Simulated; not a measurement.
BeSe built on the zincblende prototype at its r2SCAN geometry: many-body runs on a coarse mesh, with settings drawn wide and some wrong on purpose. No gap below is converged. Calculated for a static, non-magnetic cell.

The first input:
```yaml
crystal:
  lattice:
    - [0.0, 2.5810353763, 2.5810353763]
    - [2.5810353763, 0.0, 2.5810353763]
    - [2.5810353763, 2.5810353763, 0.0]
  atoms:
    - { symbol: Be, position: [0.0, 0.0, 0.0] }
    - { symbol: Se, position: [0.25, 0.25, 0.25] }
kpoints:
  mp_grid: { grid: [4, 4, 4] }
hamiltonian:
  xc: hse06
scf:
  occupations: { method: fixed }
gw:
  n_empty_bands: 60
  ecut_chi: 80
  qp_bands: [v1, c1]
  qp_kpoints: band_edges
  screening: { model: contour_deformation }
  static_remainder: true
```

**Question.** How does it end?

**Answer.** The input is refused before any iteration.
```
Error: gw.static_remainder: true with hamiltonian.pseudopotentials.kind: paw|paw_fr|all_electron — the remainder's closure is formed of plane waves alone, without the terms of the atoms; leave out gw.static_remainder, or use kind: nc
```

**Question.** And with these blocks in place of the first input's?
```yaml
hamiltonian:
  xc: pbe
gw:
  n_empty_bands: 30
  ecut_chi: 10
  qp_bands: [v1, c1]
  qp_kpoints: band_edges
  screening: { model: contour_deformation }
```

**Answer.** It runs. The PBE gap over the mesh, 2.64 eV, becomes 3.47 eV, with 39 bands summed and 1 plane wave in the screening. The screening cutoff is far too low.
```
--- G₀W₀: contour deformation, 6 samples at zero and on the imaginary axis and 2 off it, 64 q-points, 30 empty bands' worth ---
    ik  band        ε_KS         Σx   Σc(E_QP)       V_xc       Z   E_QP_lin       E_QP  E_QP is
     0     9      6.8620   -18.0924     2.4525   -15.5358  0.8318     6.7578     6.7579  root
     0    10     11.1474    -8.2452    -3.7573   -13.2286  0.8275    12.3880    12.3735  root
     1     9      6.2456   -17.6510     2.5538   -14.9446  0.8273     6.0929     6.0931  root
     1    10     11.3073    -7.1161    -3.6450   -11.9484  0.8270    12.5079    12.4946  root
     2     9      5.7999   -17.5769     2.6976   -14.6795  0.8235     5.5998     5.6002  root
     2    10     11.1545    -7.3942    -3.6028   -12.1403  0.8279    12.3098    12.2977  root
     3     9      5.2439   -17.1038     2.7683   -14.0824  0.8188     4.9902     4.9908  root
     3    10     10.6333    -5.8657    -3.4917   -10.3534  0.8285    11.6379    11.6293  root
     6     9      4.2411   -17.0507     3.1057   -13.5869  0.8082     3.8816     3.8831  root
     6    10      9.5046    -5.4547    -3.3793    -9.5608  0.8320    10.2356    10.2315  root
```
The points are ik 0 = (0, 0, 0) (Γ), ik 1 = (0, 0, 1/4), ik 2 = (0, 0, -1/2), ik 3 = (0, 1/4, 1/4), ik 6 = (0, -1/2, -1/2); band 9 is the last filled one.

**Question.** And with these blocks in place of the first input's?
```yaml
hamiltonian:
  xc: pbe
gw:
  n_empty_bands: 60
  ecut_chi: 80
  qp_bands: [v1, c1]
  qp_kpoints: band_edges
  screening: { model: contour_deformation }
  q_mesh: [1, 1, 1]
```

**Answer.** It runs. The PBE gap over the mesh, 2.64 eV, becomes 3.53 eV, with 69 bands summed and 59 plane waves in the screening. A single q point can't stand for the zone.
```
--- G₀W₀: contour deformation, 6 samples at zero and on the imaginary axis and 2 off it, 1 q-point, 60 empty bands' worth ---
    ik  band        ε_KS         Σx   Σc(E_QP)       V_xc       Z   E_QP_lin       E_QP  E_QP is
     0     9      6.8620   -21.9927     5.4165   -15.5358  0.7226     5.8024     5.8216  root
     0    10     11.1474    -6.3998    -6.5142   -13.2286  0.7320    11.4637    11.4620  root
     1     9      6.2456   -21.1696     5.2661   -14.9446  0.7255     5.2706     5.2868  root
     1    10     11.3073    -4.7869    -6.7629   -11.9484  0.7314    11.7086    11.7059  root
     2     9      5.7999   -20.8473     5.2150   -14.6795  0.7269     4.8313     4.8471  root
     2    10     11.1545    -5.0164    -6.7461   -12.1403  0.7320    11.5347    11.5322  root
     3     9      5.2439   -20.1522     5.1478   -14.0824  0.7275     4.3071     4.3219  root
     3    10     10.6333    -3.6760    -6.5489   -10.3534  0.7344    10.7621    10.7618  root
     6     9      4.2411   -19.6795     5.1353   -13.5869  0.7294     3.2678     3.2839  root
     6    10      9.5046    -3.4076    -6.3059    -9.5608  0.7391     9.3524     9.3520  root
```
The points are ik 0 = (0, 0, 0) (Γ), ik 1 = (0, 0, 1/4), ik 2 = (0, 0, -1/2), ik 3 = (0, 1/4, 1/4), ik 6 = (0, -1/2, -1/2); band 9 is the last filled one.

**Question.** And with these blocks in place of the first input's?
```yaml
hamiltonian:
  xc: pbe
gw:
  n_empty_bands: 30
  ecut_chi: 40
  qp_bands: [v1, c1]
  qp_kpoints: band_edges
  screening: { model: contour_deformation }
```

**Answer.** It runs. The PBE gap over the mesh, 2.64 eV, becomes 3.29 eV, with 39 bands summed and 15 plane waves in the screening.
```
--- G₀W₀: contour deformation, 6 samples at zero and on the imaginary axis and 2 off it, 64 q-points, 30 empty bands' worth ---
    ik  band        ε_KS         Σx   Σc(E_QP)       V_xc       Z   E_QP_lin       E_QP  E_QP is
     0     9      6.8620   -18.0924     2.2885   -15.5358  0.8029     6.5932     6.5938  root
     0    10     11.1474    -8.2452    -4.1817   -13.2286  0.8062    11.9556    11.9491  root
     1     9      6.2456   -17.6510     2.3698   -14.9446  0.7984     5.9081     5.9090  root
     1    10     11.3073    -7.1161    -4.0774   -11.9484  0.8039    12.0678    12.0622  root
     2     9      5.7999   -17.5769     2.5073   -14.6795  0.7946     5.4084     5.4098  root
     2    10     11.1545    -7.3942    -4.0201   -12.1403  0.8045    11.8856    11.8805  root
     3     9      5.2439   -17.1038     2.5596   -14.0824  0.7906     4.7800     4.7821  root
     3    10     10.6333    -5.8657    -3.8952   -10.3534  0.8075    11.2289    11.2258  root
     6     9      4.2411   -17.0507     2.8912   -13.5869  0.7801     3.6645     3.6686  root
     6    10      9.5046    -5.4547    -3.7314    -9.5608  0.8154     9.8806     9.8794  root
```
The points are ik 0 = (0, 0, 0) (Γ), ik 1 = (0, 0, 1/4), ik 2 = (0, 0, -1/2), ik 3 = (0, 1/4, 1/4), ik 6 = (0, -1/2, -1/2); band 9 is the last filled one.

Spin-orbit coupling is left out.
